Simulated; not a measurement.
CGeHH as a chair-type functionalised monolayer was relaxed with 5 functionals in a PAW code, cell and atoms free, the symmetry of the start kept (meshes: PBE 12×12×1, r2SCAN 12×12×1, PBEsol 12×12×1, LDA 12×12×1, HSE06 6×6×1). No spin polarisation. The prototype was imposed, so other structures may be more stable.

The PBE result:
```
CELL_PARAMETERS angstrom
3.26699 0.00000 0.00000
-1.63349 2.82929 0.00000
0.00000 0.00000 30.13707
ATOMIC_POSITIONS crystal
C 0.33333 0.66667 0.34189
Ge 0.66667 0.33333 0.32160
H 0.33333 0.66667 0.37846
H 0.66667 0.33333 0.27024
```
Periodic in the plane only; c spans the vacuum.

In-plane lattice: a = 3.267 Å, b = 3.267 Å, γ = 120.0°; thickness between the outer nuclei 3.26 Å. C has 1 H at 1.10 Å and 3 Ge at 1.98 Å; Ge has 1 H at 1.55 Å and 3 C at 1.98 Å; H has 1 C at 1.10 Å; H has 1 Ge at 1.55 Å.

(1) What lattice does r2SCAN give?

(2) What lattice does PBEsol give?

(3) Held at the r2SCAN cell, what mean stress do LDA and PBE find, and does its sign point to their own minimum?

Answers

(1) a = 3.236 Å; the area differs by -1.9 % from PBE's. C has 1 H at 1.10 Å and 3 Ge at 1.96 Å; Ge has 1 H at 1.53 Å and 3 C at 1.96 Å; H has 1 C at 1.10 Å (further sites aren't listed).

(2) a = 3.234 Å; the area differs by -2.0 % from PBE's. Around C lie 1 H at 1.11 Å and 3 Ge at 1.96 Å; around Ge lie 1 H at 1.55 Å and 3 C at 1.96 Å; around H lie 1 C at 1.11 Å (further sites aren't listed).

(3) Yes. LDA -1.48 N/m, and its relaxed area is -1.9 % from r2SCAN's; PBE +1.43 N/m, and its relaxed area is +1.9 % from r2SCAN's. Compression counts positive, so a positive stress asks for a larger cell.

Wall-clock times with 4 atoms in the input: LDA single point, 2.9 s; PBE band structure, 4.5 s; LDA relaxation, 8.2 s; PBEsol relaxation, 8.7 s; PBE relaxation, 13 s; r2SCAN relaxation, 21 s; HSE06 relaxation, 2 min. They ran on 4 threads of Arm Neoverse V2. Launch command: `dft run input.yaml --threads 4 --pin off --max-ram 5529MiB --backend cpu --events-out ev --progress --plain --runs-dir out`. The times give a sense of scale, and aren't a controlled comparison. The hosts were shared, and the program was a development build.
